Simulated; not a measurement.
## GaF₃: computed properties

Method: DFT PBE, scalar-relativistic, plane waves, PAW.

Plane waves to 420 eV, a k mesh through Γ of 6×6×6 on the computed 12-atom cell and Gaussian smearing (0.02 eV); no spin polarisation.

The structure is relaxed at this level of theory with its symmetry kept, and needn't be the ground state of this composition.

```cif
data_structure
_symmetry_space_group_name_H-M 'P6/mmm'
_symmetry_Int_Tables_number 191
_cell_length_a 7.3667
_cell_length_b 7.3667
_cell_length_c 3.8301
_cell_angle_alpha 90.000
_cell_angle_beta 90.000
_cell_angle_gamma 120.000
_cell_volume 180.00
loop_
_atom_site_label
_atom_site_type_symbol
_atom_site_symmetry_multiplicity
_atom_site_Wyckoff_symbol
_atom_site_fract_x
_atom_site_fract_y
_atom_site_fract_z
_atom_site_occupancy
Ga1 Ga 3 f 0.50000 0.00000 0.00000 1
F1 F 3 g 0.50000 0.00000 0.50000 1
F2 F 6 l 0.58231 0.79115 0.00000 1
```

```json
{
 "Space group": "P6/mmm (No. 191)",
 "Volume per atom": "15.00 Å³",
 "Formation energy from the elements' standard states (uncorrected)": "-2.581 eV/atom",
 "Kohn–Sham band gap": "4.36 eV, indirect from A to Γ",
 "Orbital (Löwdin) character of the top 1 eV of the valence band": "F 2p 99 %",
 "Orbital (Löwdin) character of the lowest 1 eV of the conduction band": "Ga 4s 66 %, F 2s 16 %, F 2p 12 %",
 "Electron masses at the edge by direction of the standard setting (m_e; one valley, along these axes only; no spin-orbit coupling)": "x: 0.44; y: 0.44; z: 0.43",
 "Hole masses at the edge by direction of the standard setting (m_e; one valley, along these axes only; no spin-orbit coupling)": "x: 7.1, 3.4; y: 7.1, 3.4; z: 1.7, 1.7"
}
```

The cell was found from a structure generator's guess, not taken from experiment. Kohn–Sham gaps at this level usually fall short of measured ones. Löwdin shares on free-atom orbitals overweight diffuse shells in the empty bands.

Wall time of the runs with 12 atoms in the input, where recorded: PBE cell relaxation, 96 s; PBE single point, 2 min. They ran on one thread of Arm Neoverse V1. Launch command: `dft run input.yaml --threads 1 --pin off --max-ram 2560MiB --backend cpu --events-out ev --progress --plain --runs-dir out`. This isn't a like-for-like benchmark. The hosts were shared, so the times are rough. The program was a development build.
